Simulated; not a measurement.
An input:

```yaml
crystal:
  lattice:
    - [-1.4719115123, 1.4719115123, 1.4719115123]
    - [1.4719115123, -1.4719115123, 1.4719115123]
    - [1.4719115123, 1.4719115123, -1.4719115123]
  atoms:
    - { symbol: Cu, position: [0.0, 0.0, 0.0] }
hamiltonian:
  xc: blyp
  pseudopotentials:
    kind: paw
    paw:
      Cu: "pseudopotentials/Cu.paw"
basis:
  ecutwfc: 420
  fft_grid_basis: typed
kpoints:
  mp_grid: { grid: [25, 25, 25], shift: [0, 0, 0] }
magnetization:
  spin_polarized: false
scf:
  occupations: { method: fermi_dirac, width: 0.1 }
```

Terminal output

```
Engine: dft, x86_64-unknown-linux-gnu
Pseudopotentials: kind: paw
Pseudopotential: Cu, paw, valence charge 19, recommended cutoff 420 eV (normal) 
Functional definition: BLYP
  parameter beta = 0.0042
  parameter a = 0.04918
  parameter b = 0.132
  parameter c = 0.2533
  parameter d = 0.349
  exchange = b88_x(beta = beta)
  correlation = lyp_c(a = a, b = b, c = c, d = d)
Crystal: 1 atoms, lattice volume = 12.756 Å³
Basis set: ecut = 420 eV, 249 PW (Γ), exchange–correlation on 36×36×36 points (8 copies of the dense FFT grid, shifted against one another)
Bands: 14, of which v1, the nominal top of the filled ones, is band 10 counted from 1 (9 counted from 0)
Symmetry: 48 space group operations
Space group: Im-3m (ITA 229), of the structure as read, at distance tolerance 2.3e-5 Å
k-points: 455 of 15625
Non-local potential: Cu, projectors of the file, l = 0: 3, l = 1: 2, l = 2: 3, l = 3: 1
PAW form: soft (Blöchl's): semilocal exchange-correlation on the pseudo side does not see the compensation charge
PAW frozen core: Cu, regenerated for the run's functional, and the local potential with it (the file was generated under x = pbe(κ = 0.804, μ = 0.2195149727645171), c = pbe(β = 0.06672455060314922))
PAW one-centre angular grid: Cu, 590 points (default); XC on 64 Gauss nodes
Initial density: superposition of atomic densities (neutral atoms: chi_scale 0, normalization atom), corrected by the library's trained network
Initial wavefunctions: pseudopotential atomic-orbital guess
Functional: x = b88, c = lyp
SCF iter   1: F=—  HF=-6634.158176 eV  |F-HF|=—  |Δ(HF+E_count)|=         —  Δρ=1.81e-2  dr2=3.05e-2  ethr=1.77e-3  ⟨swp⟩=5.4  Hψ=31908  notcnv=0
SCF iter   2: F=—  HF=-6634.153586 eV  |F-HF|=—  |Δ(HF+E_count)|=   4.59e-3  Δρ=3.22e-3  dr2=9.43e-4  ethr=1.60e-4  ⟨swp⟩=2.0  Hψ=11724  notcnv=0  defer=61
SCF iter   3: F=—  HF=-6634.153667 eV  |F-HF|=—  |Δ(HF+E_count)|=   8.08e-5  Δρ=1.92e-3  dr2=3.81e-4  ethr=4.96e-6  ⟨swp⟩=2.8  Hψ=10784  notcnv=0  defer=61
SCF iter   4: F=—  HF=-6634.153679 eV  |F-HF|=—  |Δ(HF+E_count)|=   1.27e-5  Δρ=1.79e-4  dr2=1.71e-6  ethr=2.01e-6  ⟨swp⟩=1.6  Hψ=7903  notcnv=0  defer=61
SCF iter   5: F=—  HF=-6634.153676 eV  |F-HF|=—  |Δ(HF+E_count)|=   3.67e-6  Δρ=9.37e-6  dr2=4.01e-9  ethr=8.98e-9  ⟨swp⟩=2.0  Hψ=8602  notcnv=0  defer=61
SCF iter   6: F=-6634.153676 eV  HF=-6634.153676 eV  |F-HF|=1.19e-10  |Δ(HF+E_count)|=   8.76e-9  Δρ=8.87e-7  dr2=2.88e-11  ethr=2.11e-11  ⟨swp⟩=1.4  Hψ=17679  notcnv=0
SCF 1 converged in 6 iterations: F = -6634.153676 eV  dr2 = 2.88e-11
SCF converged after 6 iterations
Free energy (F): -6634.153676 eV
Harris-Foulkes:  -6634.153676 eV  (|F-HF|=1.19e-10)
Internal energy: -6634.143977 eV  (E = F + TS)
E sigma→0 (E₀):  -6634.148826 eV
Entropy (-TS):   -0.009699 eV (-9.699 meV/atom)
Fermi energy:    15.648324 eV
--- Per-component energies (eV) ---
  E_band       = -377.211830
  E_kinetic    = 300.062959
  E_local      = -4190.596480  (includes V_loc(G=0)·N_el)
  E_nonlocal   = 386.223990
  E_hartree    = 1846.950386
  E_xc         = -87.813613
  E_vxc        = -112.944316  (∫ρ·V_xc dr)
  E_paw        = -1675.849878  (= ΣΔE_a)
  E_vpaw       = -453.859182  (= ΣTr[D̂ρ^β])
  E_aug_tail   = 0.000251  (compensation charges beyond the density's cutoff)
  E_ewald      = -3213.122061
  E_core_change = 0.000469  (= ΣΔE_core)
  E_smearing   = -0.009699  (= −TS)
  E_closure    = 0.000000  (closes the sum)
  Σ components = -6634.153676   (vs F -6634.153676, Δ=0.00e0)
```

Time and hardware: the run behind this took 3.6 s (wall time) on 2 threads (processor not recorded). The program was a development build.
